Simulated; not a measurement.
An input:

```yaml
crystal:
  lattice:
    - [3.9060362111, 0.0, 0.0]
    - [-1.9530181055, 3.3827265869, 0.0]
    - [0.0, 0.0, 6.4214641036]
  atoms:
    - { symbol: Ca, position: [0.3333333333, 0.6666666667, 0.25] }
    - { symbol: Ca, position: [0.6666666667, 0.3333333333, 0.75] }
hamiltonian:
  xc: pbe
  pseudopotentials:
    kind: paw
    paw:
      Ca: "pseudopotentials/Ca.paw"
basis:
  ecutwfc: 420
  fft_grid_basis: typed
kpoints:
  mp_grid: { grid: [15, 15, 8], shift: [0, 0, 0] }
magnetization:
  spin_polarized: false
scf:
  occupations: { method: fermi_dirac, width: 0.1 }
output:
  write_density: true
  write_potential: true
  elf: true
  volumetric_format: npy
```

Output

```
Engine: dft, x86_64-unknown-linux-gnu
Pseudopotentials: kind: paw
Pseudopotential: Ca, paw, valence charge 10, recommended cutoff 420 eV (normal) 
Functional definition: PBE
  parameter kappa = 0.804
  parameter beta = 0.06672455060314922
  exchange = pbe_x(kappa = kappa, mu = beta*pi^2/3)
  correlation = pbe_c(beta = beta)
Crystal: 2 atoms, lattice volume = 84.847 Å³
Basis set: ecut = 420 eV, 1689 PW (Γ)
Bands: 14, of which v1, the nominal top of the filled ones, is band 10 counted from 1 (9 counted from 0)
Symmetry: 24 space group operations
Space group: P63/mmc (ITA 194), of the structure as read, at distance tolerance 4.4e-5 Å
k-points: 135 of 1800
Non-local potential: Ca, projectors of the file, l = 0: 3, l = 1: 2, l = 2: 2
PAW form: soft (Blöchl's): semilocal exchange-correlation on the pseudo side does not see the compensation charge
PAW one-centre angular grid: Ca, 110 points (default); XC on 64 Gauss nodes
Initial density: superposition of atomic densities (neutral atoms: chi_scale 0, normalization atom), corrected by the library's trained network
Initial wavefunctions: pseudopotential atomic-orbital guess
Functional: x = pbe(κ = 0.804, μ = 0.2195149727645171), c = pbe(β = 0.06672455060314922)
SCF iter   1: F=—  HF=-3633.753955 eV  |F-HF|=—  |Δ(HF+E_count)|=         —  Δρ=1.16e-3  dr2=2.29e-3  ethr=1.77e-3  ⟨swp⟩=7.3  Hψ=27878  notcnv=0
automatic band count: the SCF goes on with 18 bands, as 14 were too few: the levels above may hold too much charge
SCF iter   2: F=—  HF=-3633.754500 eV  |F-HF|=—  |Δ(HF+E_count)|=   5.45e-4  Δρ=7.68e-4  dr2=1.07e-3  ethr=1.14e-5  ⟨swp⟩=1.5  Hψ=3678  notcnv=0
SCF iter   3: F=—  HF=-3633.754439 eV  |F-HF|=—  |Δ(HF+E_count)|=   6.09e-5  Δρ=1.62e-4  dr2=5.13e-5  ethr=5.37e-6  ⟨swp⟩=1.0  Hψ=2436  notcnv=0
SCF iter   4: F=—  HF=-3633.754430 eV  |F-HF|=—  |Δ(HF+E_count)|=   8.28e-6  Δρ=5.39e-5  dr2=1.93e-6  ethr=2.56e-7  ⟨swp⟩=1.5  Hψ=2523  notcnv=0
SCF iter   5: F=—  HF=-3633.754433 eV  |F-HF|=—  |Δ(HF+E_count)|=   2.66e-6  Δρ=8.94e-6  dr2=1.20e-7  ethr=9.63e-9  ⟨swp⟩=2.2  Hψ=2986  notcnv=0
SCF iter   6: F=-3633.754433 eV  HF=-3633.754433 eV  |F-HF|=4.12e-9  |Δ(HF+E_count)|=   1.39e-8  Δρ=3.16e-6  dr2=1.73e-8  ethr=5.00e-10  ⟨swp⟩=2.9  Hψ=6702  notcnv=0
SCF 1 converged in 6 iterations: F = -3633.754433 eV  dr2 = 1.73e-8
SCF converged after 6 iterations
Free energy (F): -3633.754433 eV
Harris-Foulkes:  -3633.754433 eV  (|F-HF|=4.12e-9)
Internal energy: -3633.668325 eV  (E = F + TS)
E sigma→0 (E₀):  -3633.711379 eV
Entropy (-TS):   -0.086108 eV (-43.054 meV/atom)
Fermi energy:    4.942221 eV
--- Per-component energies (eV) ---
  E_band       = -351.071760
  E_kinetic    = 551.051715
  E_local      = -1700.942184  (includes V_loc(G=0)·N_el)
  E_nonlocal   = 127.323463
  E_hartree    = 569.566607
  E_xc         = -271.742134
  E_vxc        = -338.705478  (∫ρ·V_xc dr)
  E_paw        = -1716.484434  (= ΣΔE_a)
  E_vpaw       = -128.935328  (= ΣTr[D̂ρ^β])
  E_aug_tail   = -0.000012  (compensation charges beyond the density's cutoff)
  E_ewald      = -1192.441346
  E_smearing   = -0.086108  (= −TS)
  E_closure    = 0.000000  (closes the sum)
  Σ components = -3633.754433   (vs F -3633.754433, Δ=0.00e0)
--- Band table (eV; the first three rows and the last of 135) ---
  k-point 0: bands = ["-37.1118", "-37.0990", "-18.1580", "-18.0499", "-18.0499", "-18.0318", "-18.0318", "-18.0252", "0.8940", "3.8989", "4.7137", "7.2003", "7.2334", "7.2334", "7.5364", "7.5364", "7.9413", "7.9413"]
  k-point 1: bands = ["-37.1113", "-37.0995", "-18.1530", "-18.0492", "-18.0492", "-18.0325", "-18.0325", "-18.0303", "0.9599", "3.5576", "5.0140", "7.1368", "7.2140", "7.2140", "7.4995", "7.4995", "8.0096", "8.0096"]
  k-point 2: bands = ["-37.1100", "-37.1009", "-18.1389", "-18.0473", "-18.0473", "-18.0449", "-18.0345", "-18.0345", "1.1552", "2.9857", "5.4800", "6.9543", "7.1845", "7.1845", "7.4096", "7.4096", "8.1780", "8.1780"]
  k-point 134: bands = ["-37.0952", "-37.0952", "-18.1373", "-18.1373", "-18.1139", "-18.1139", "-18.0529", "-18.0529", "5.0894", "5.0894", "5.3213", "5.3213", "5.4434", "5.4434", "7.6937", "7.6937", "8.7632", "8.7632"]
```

Command:

```sh
dft run input.yaml --threads 1 --pin off --max-ram 3584MiB --backend cpu --events-out ev --progress --plain --runs-dir out
```

On 1 thread of Intel(R) Xeon(R) Platinum 8259CL CPU @ 2.50GHz (Skylake/Cascade Lake) (shared host) this took about 11 s of wall time and 11 s of CPU time.
